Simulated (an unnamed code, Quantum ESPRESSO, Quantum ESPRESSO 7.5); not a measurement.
# Rh chain with one Si atom in line: ballistic transmission

Aim: the zero-bias transmission with pwcond for this junction: Rh chain with one Si atom in line.

Calculated with Quantum ESPRESSO 7.5; plane-wave DFT, PBE, GBRV ultrasoft pseudopotentials (cross-check by the unnamed code with PAW datasets).

## (1) Set-up

The cell holds 15 atoms: 14 Rh and 1 Si. Its edges and angles: a = 7.500 Å, b = 7.500 Å, c = 34.332 Å, α = 90.0°, β = 90.0°, γ = 90.0°. Regions: left lead, 7 atoms (7 Rh); channel, 1 atom (1 Si); right lead, 7 atoms (7 Rh). Vacuum lies along a and b. The structure is stacked along c, and the current runs across the ab planes.

## (2) SCF with pw.x

One periodic cell holds a stretch of lead, the junction and more lead; the atoms stay as built.

The input, scf.in:

```
&control
  prefix = 'scf'
  outdir = './out'
  pseudo_dir = './pseudo'
  calculation = 'scf'
  tprnfor = .true.
/
&system
  ibrav = 0
  nat = 15
  ntyp = 2
  ecutwfc = 34
  ecutrho = 170
  occupations = 'smearing'
  smearing = 'mv'
  degauss = 0.01
/
&electrons
  conv_thr = 1e-07
  mixing_beta = 0.25
  electron_maxstep = 120
  mixing_mode = 'local-TF'
/
ATOMIC_SPECIES
  Rh  102.9055  rh_pbe_v1.4.uspp.F.UPF
  Si  28.0850  si_pbe_v1.uspp.F.UPF
CELL_PARAMETERS angstrom
  7.50000000000000 0.00000000000000 0.00000000000000
  0.00000000000000 7.50000000000000 0.00000000000000
  0.00000000000000 0.00000000000000 34.33159999999999
ATOMIC_POSITIONS crystal
  Rh  0.500000000000 0.500000000000 0.000000000000
  Rh  0.500000000000 0.500000000000 0.066993673467
  Rh  0.500000000000 0.500000000000 0.133987346934
  Rh  0.500000000000 0.500000000000 0.200981020401
  Rh  0.500000000000 0.500000000000 0.267974693868
  Rh  0.500000000000 0.500000000000 0.334968367335
  Rh  0.500000000000 0.500000000000 0.401962040802
  Si  0.500000000000 0.500000000000 0.466503163266
  Rh  0.500000000000 0.500000000000 0.531044285731
  Rh  0.500000000000 0.500000000000 0.598037959198
  Rh  0.500000000000 0.500000000000 0.665031632665
  Rh  0.500000000000 0.500000000000 0.732025306132
  Rh  0.500000000000 0.500000000000 0.799018979599
  Rh  0.500000000000 0.500000000000 0.866012653066
  Rh  0.500000000000 0.500000000000 0.933006326533
K_POINTS automatic
  1 1 3 0 0 0
```

Run with:

```bash
OMP_NUM_THREADS=1 mpirun -n 4 pw.x -nk 1 -in scf.in > scf.out
```

The program printed:

```text
Program PWSCF v.7.5 starts
[citation notice left out]

     Parallel version (MPI & OpenMP), running on       4 processor cores
     Number of MPI processes:                 4
     Threads/MPI process:                     1

     MPI processes distributed on     1 nodes
[...]
Current dimensions of program PWSCF are:
     Max number of different atomic species (ntypx) = 10
     Max number of k-points (npk) =  40000
     Max angular momentum in pseudopotentials (lmaxx) =  4
     Message from routine setup:
     using ibrav=0 with symmetry is DISCOURAGED, use correct ibrav instead

     R & G space division:  proc/nbgrp/npool/nimage =       4
     Subspace diagonalization in iterative solution of the eigenvalue problem:
     a serial algorithm will be used

     Parallelization info
     --------------------
     sticks:   dense  smooth     PW     G-vecs:    dense   smooth      PW
     Min         677     544    138               121947    87248   11114
     Max         678     545    139               121972    87263   11127
     Sum        2709    2177    553               487817   349017   44481

     Using Slab Decomposition

     bravais-lattice index     =            0
     lattice parameter (alat)  =      14.1729  a.u.
     unit-cell volume          =   13032.0630 (a.u.)^3
     number of atoms/cell      =           15
     number of atomic types    =            2
     number of electrons       =       214.00
     number of Kohn-Sham states=          128
     kinetic-energy cutoff     =      34.0000  Ry
     charge density cutoff     =     170.0000  Ry
     scf convergence threshold =      1.0E-07
     mixing beta               =       0.2500
     number of iterations used =            8  local-TF  mixing
     Exchange-correlation= SLA  PW   PBE  PBE
                           (   1   4   3   4   0   0   0)

     celldm(1)=  14.172946  celldm(2)=   0.000000  celldm(3)=   0.000000
     celldm(4)=   0.000000  celldm(5)=   0.000000  celldm(6)=   0.000000

     crystal axes: (cart. coord. in units of alat)
               a(1) = (   1.000000   0.000000   0.000000 )
               a(2) = (   0.000000   1.000000   0.000000 )
               a(3) = (   0.000000   0.000000   4.577547 )

     reciprocal axes: (cart. coord. in units 2 pi/alat)
               b(1) = (  1.000000  0.000000  0.000000 )
               b(2) = (  0.000000  1.000000  0.000000 )
               b(3) = (  0.000000  0.000000  0.218458 )

     PseudoPot. # 1 for Rh read from file:
     ./pseudo/rh_pbe_v1.4.uspp.F.UPF
     Pseudo is Ultrasoft + core correction, Zval = 15.0
     Generated by new atomic code, or converted to UPF format
     Using radial grid of  969 points,  7 beta functions with:
                l(1) =   0
                l(2) =   0
                l(3) =   1
                l(4) =   1
                l(5) =   2
                l(6) =   2
                l(7) =   2
     Q(r) pseudized with  8 coefficients,  rinner =    1.200   1.200   1.200
                                                       1.200   1.200

     PseudoPot. # 2 for Si read from file:
     ./pseudo/si_pbe_v1.uspp.F.UPF
     Pseudo is Ultrasoft + core correction, Zval =  4.0
     Generated by new atomic code, or converted to UPF format
     Using radial grid of  899 points,  6 beta functions with:
                l(1) =   0
                l(2) =   0
                l(3) =   1
                l(4) =   1
                l(5) =   2
                l(6) =   2
     Q(r) pseudized with  8 coefficients,  rinner =    0.900   0.900   0.900
                                                       0.900   0.900

     atomic species   valence    mass     pseudopotential
     Rh               15.00   102.90550     Rh( 1.00)
     Si                4.00    28.08500     Si( 1.00)

      8 Sym. Ops. (no inversion) found

   Cartesian axes

     site n.     atom                  positions (alat units)
         1        Rh     tau(   1) = (   0.5000000   0.5000000   0.0000000  )
         2        Rh     tau(   2) = (   0.5000000   0.5000000   0.3066667  )
         3        Rh     tau(   3) = (   0.5000000   0.5000000   0.6133333  )
         4        Rh     tau(   4) = (   0.5000000   0.5000000   0.9200000  )
         5        Rh     tau(   5) = (   0.5000000   0.5000000   1.2266667  )
         6        Rh     tau(   6) = (   0.5000000   0.5000000   1.5333333  )
         7        Rh     tau(   7) = (   0.5000000   0.5000000   1.8400000  )
         8        Si     tau(   8) = (   0.5000000   0.5000000   2.1354400  )
         9        Rh     tau(   9) = (   0.5000000   0.5000000   2.4308800  )
        10        Rh     tau(  10) = (   0.5000000   0.5000000   2.7375467  )
        11        Rh     tau(  11) = (   0.5000000   0.5000000   3.0442133  )
        12        Rh     tau(  12) = (   0.5000000   0.5000000   3.3508800  )
        13        Rh     tau(  13) = (   0.5000000   0.5000000   3.6575467  )
        14        Rh     tau(  14) = (   0.5000000   0.5000000   3.9642133  )
        15        Rh     tau(  15) = (   0.5000000   0.5000000   4.2708800  )

     number of k points=     2  Marzari-Vanderbilt smearing, width (Ry)=  0.0100
                       cart. coord. in units 2pi/alat
        k(    1) = (   0.0000000   0.0000000   0.0000000), wk =   0.6666667
        k(    2) = (   0.0000000   0.0000000   0.0728192), wk =   1.3333333

     Dense  grid:   487817 G-vectors     FFT dimensions: (  60,  60, 270)

     Smooth grid:   349017 G-vectors     FFT dimensions: (  54,  54, 243)

     Estimated max dynamical RAM per process >     811.33 MB

     Estimated total dynamical RAM >       3.17 GB

     Initial potential from superposition of free atoms

     starting charge     206.9979, renormalised to     214.0000

     negative rho (up, down):  7.745E-01 0.000E+00
     Starting wfcs are  172 randomized atomic wfcs

     total cpu time spent up to now is        4.8 secs

     per-process dynamical memory:   176.3 Mb

     Self-consistent Calculation

     iteration #  1     ecut=    34.00 Ry     beta= 0.25
     Davidson diagonalization with overlap
     ethr =  1.00E-02,  avg # of iterations =  2.0

     negative rho (up, down):  8.270E-01 0.000E+00

     total cpu time spent up to now is       16.0 secs

     total energy              =   -2403.10991553 Ry
     estimated scf accuracy    <      43.24231997 Ry

     iteration #  2     ecut=    34.00 Ry     beta= 0.25
[...]
negative rho (up, down):  8.969E-01 0.000E+00

[...]
total energy              =   -2403.03866955 Ry
[...]
estimated scf accuracy    <       0.51532764 Ry

     iteration # 11     ecut=    34.00 Ry     beta= 0.25
[...]
negative rho (up, down):  8.394E-01 0.000E+00

[...]
total energy              =   -2402.72770032 Ry
     estimated scf accuracy    <       0.20110304 Ry

     iteration # 12     ecut=    34.00 Ry     beta= 0.25
[...]
negative rho (up, down):  8.331E-01 0.000E+00

[...]
total energy              =   -2402.72644351 Ry
     estimated scf accuracy    <       0.04235606 Ry

     iteration # 13     ecut=    34.00 Ry     beta= 0.25
[...]
negative rho (up, down):  7.883E-01 0.000E+00

[...]
total energy              =   -2402.72478185 Ry
     estimated scf accuracy    <       0.00785726 Ry

     iteration # 14     ecut=    34.00 Ry     beta= 0.25
[...]
negative rho (up, down):  7.767E-01 0.000E+00

[...]
total energy              =   -2402.72470207 Ry
     estimated scf accuracy    <       0.01416360 Ry

[...]
iteration # 23     ecut=    34.00 Ry     beta= 0.25
[...]
negative rho (up, down):  7.476E-01 0.000E+00

[...]
total energy              =   -2402.72391775 Ry
     estimated scf accuracy    <       0.00000807 Ry

     iteration # 24     ecut=    34.00 Ry     beta= 0.25
[...]
negative rho (up, down):  7.476E-01 0.000E+00

[...]
total energy              =   -2402.72391816 Ry
     estimated scf accuracy    <       0.00000627 Ry

     iteration # 25     ecut=    34.00 Ry     beta= 0.25
[...]
negative rho (up, down):  7.477E-01 0.000E+00

[...]
total energy              =   -2402.72391962 Ry
     estimated scf accuracy    <       0.00000686 Ry

     iteration # 26     ecut=    34.00 Ry     beta= 0.25
[...]
negative rho (up, down):  7.477E-01 0.000E+00

[...]
total energy              =   -2402.72391987 Ry
     estimated scf accuracy    <       0.00000039 Ry

     iteration # 27     ecut=    34.00 Ry     beta= 0.25
[...]
negative rho (up, down):  7.477E-01 0.000E+00

[...]
total energy              =   -2402.72391988 Ry
     estimated scf accuracy    <       0.00000030 Ry

     iteration # 28     ecut=    34.00 Ry     beta= 0.25
[...]
negative rho (up, down):  7.477E-01 0.000E+00

[...]
total energy              =   -2402.72391997 Ry
     estimated scf accuracy    <       0.00000021 Ry

     iteration # 29     ecut=    34.00 Ry     beta= 0.25
[...]
negative rho (up, down):  7.476E-01 0.000E+00

[...]
total energy              =   -2402.72391996 Ry
     estimated scf accuracy    <       0.00000015 Ry

     iteration # 30     ecut=    34.00 Ry     beta= 0.25
[...]
negative rho (up, down):  7.476E-01 0.000E+00

[...]
End of self-consistent calculation

          k = 0.0000 0.0000 0.0000 ( 43577 PWs)   bands (ev):

   -49.7982 -49.7522 -49.6678 -49.4991 -49.3274 -49.1732 -48.9961 -48.8208
   -48.6706 -48.4962 -48.3131 -48.2144 -48.1435 -48.1351 -47.9567 -47.9567
   -47.9565 -47.9565 -47.9161 -47.9161 -47.8784 -47.8784 -47.8564 -47.8564
   -47.8424 -47.8424 -47.8085 -47.8085 -47.7682 -47.7682 -47.7629 -47.7629
   -47.7598 -47.7598 -47.7142 -47.7142 -47.7104 -47.7104 -47.4206 -47.4206
   -47.4206 -47.4206  -9.6005  -7.8625  -7.7152  -7.1989  -6.9955  -6.1248
    -6.1248  -6.0171  -6.0171  -5.9826  -5.9268  -5.8540  -5.8540  -5.5640
    -5.5640  -5.3185  -5.3185  -4.9162  -4.9162  -4.6351  -4.6351  -4.5838
    -4.5164  -4.0547  -4.0547  -3.7953  -3.7953  -3.7318  -3.7252  -3.7005
    -3.6928  -3.6424  -3.6357  -3.5379  -3.5332  -3.4266  -3.4228  -3.3993
    -3.3384  -3.3256  -3.3240  -3.3186  -3.2115  -3.1988  -3.1973  -3.1589
    -3.0828  -3.0828  -3.0638  -3.0634  -2.9611  -2.9608  -2.9475  -2.8647
    -2.8647  -2.8248  -2.8243  -2.7189  -2.7188  -2.6822  -2.6492  -2.6489
    -2.6138  -2.6138  -2.5827  -2.5818  -2.5345  -2.3414  -2.1652  -2.1652
    -2.1516  -1.9296  -1.9296  -1.8939  -1.8275  -1.7663  -1.6033  -1.4620
    -1.4620  -0.9087  -0.6435  -0.6435  -0.6144   0.6838   0.8664   0.8664

          k = 0.0000 0.0000 0.0728 ( 43668 PWs)   bands (ev):

   -49.7986 -49.7528 -49.6684 -49.4991 -49.3275 -49.1734 -48.9962 -48.8218
   -48.6707 -48.4973 -48.3137 -48.2148 -48.1431 -48.1351 -47.9567 -47.9567
   -47.9566 -47.9566 -47.9162 -47.9162 -47.8789 -47.8789 -47.8566 -47.8566
   -47.8423 -47.8423 -47.8084 -47.8084 -47.7684 -47.7684 -47.7627 -47.7627
   -47.7597 -47.7597 -47.7142 -47.7142 -47.7110 -47.7110 -47.4208 -47.4208
   -47.4205 -47.4205  -9.6006  -7.8857  -7.6397  -7.3670  -6.7605  -6.3670
    -6.1242  -6.1242  -6.0234  -6.0234  -5.8431  -5.8431  -5.5890  -5.5890
    -5.5048  -5.2710  -5.2710  -5.0282  -4.9899  -4.9899  -4.5395  -4.5395
    -4.1862  -4.1862  -4.0862  -3.7312  -3.7236  -3.7007  -3.6937  -3.6492
    -3.6447  -3.6447  -3.6424  -3.6365  -3.5400  -3.5352  -3.4252  -3.4218
    -3.3981  -3.3287  -3.3260  -3.3159  -3.2670  -3.2670  -3.1954  -3.1953
    -3.1941  -3.0679  -3.0668  -2.9773  -2.9569  -2.9566  -2.9224  -2.8277
    -2.8273  -2.7189  -2.7118  -2.7112  -2.6731  -2.6731  -2.6568  -2.6567
    -2.6093  -2.6092  -2.5863  -2.5856  -2.5520  -2.3374  -2.3374  -2.3369
    -2.1770  -1.9975  -1.8011  -1.8011  -1.7930  -1.6161  -1.5643  -1.5076
    -1.5076  -1.1999  -0.6376  -0.6376  -0.2906   0.3484   0.8091   0.8091

     the Fermi energy is    -2.5541 ev

!    total energy              =   -2402.72392001 Ry
     estimated scf accuracy    <       0.00000003 Ry
     smearing contrib. (-TS)   =       0.00195345 Ry
     internal energy E=F+TS    =   -2402.72587346 Ry

     The total energy is F=E-TS. E is the sum of the following terms:
     one-electron contribution =   -3315.71197858 Ry
     hartree contribution      =    1673.57068073 Ry
     xc contribution           =    -421.21425900 Ry
     ewald contribution        =    -339.37031661 Ry

     convergence has been achieved in  30 iterations

     negative rho (up, down):  7.476E-01 0.000E+00

     Forces acting on atoms (cartesian axes, Ry/au):

     atom    1 type  1   force =     0.00000000    0.00000000   -0.00497648
     atom    2 type  1   force =     0.00000000    0.00000000   -0.00557701
     atom    3 type  1   force =     0.00000000    0.00000000   -0.00181711
     atom    4 type  1   force =     0.00000000    0.00000000    0.02064766
     atom    5 type  1   force =     0.00000000    0.00000000   -0.00621743
     atom    6 type  1   force =     0.00000000    0.00000000   -0.04355742
     atom    7 type  1   force =     0.00000000    0.00000000    0.02565121
     atom    8 type  2   force =     0.00000000    0.00000000    0.00000340
     atom    9 type  1   force =     0.00000000    0.00000000   -0.02564551
     atom   10 type  1   force =     0.00000000    0.00000000    0.04355191
     atom   11 type  1   force =     0.00000000    0.00000000    0.00621555
     atom   12 type  1   force =     0.00000000    0.00000000   -0.02064969
     atom   13 type  1   force =     0.00000000    0.00000000    0.00181397
     atom   14 type  1   force =     0.00000000    0.00000000    0.00557989
     atom   15 type  1   force =     0.00000000    0.00000000    0.00497706

     Total force =     0.078473     Total SCF correction =     0.000435

[...]
=------------------------------------------------------------------------------=
   JOB DONE.
=------------------------------------------------------------------------------=
```

Run time: 4.8 min. Hardware: 4 MPI ranks of Arm Neoverse V2, shared host; peak memory 3.2 GiB.

This step gave:

```
free energy  : -32690.7243 eV
Fermi energy : -2.554 eV
```

The program's own clock; routines nest. Time by routine:

| routine | wall time (s) | calls |
| --- | --- | --- |
| PWSCF | 284.9 | 1 |
| electrons | 277.1 | 1 |
| c_bands | 174.6 | 30 |
| cegterg | 170.1 | 60 |
| h_psi | 104.6 | 182 |
| fftw | 76.41 | 39880 |
| vloc_psi | 65.82 | 182 |
| sum_band | 55.33 | 30 |
| calbec | 29.23 | 250 |
| newd | 28.65 | 31 |
| h_psi:calbec | 19.03 | 182 |
| s_psi | 18.88 | 182 |
| add_vuspsi | 18.86 | 182 |
| mix_rho | 16.9 | 30 |

The run needed 30 iterations to bring the estimated error under 1e-07 Ry; the largest force on any atom, held or free, is 1.12 eV/Å.

(Continued in part 2 of 4.)

[Logs are printed without paths, hosts, clocks, repeated set-up lines and the standing remarks that a program may print on its own settings, such as how far it seeks lower states.]

[Hosts, paths, dates, database ids (printed as entryN), source tags and the programs' standing remarks are cut or masked in the printed files.]

[Maps of the electrostatic potential energy from the unnamed code leave out the sawtooth potential of an applied field or a dipole correction, so their vacuum need not be flat; planar profiles and work functions include it.]
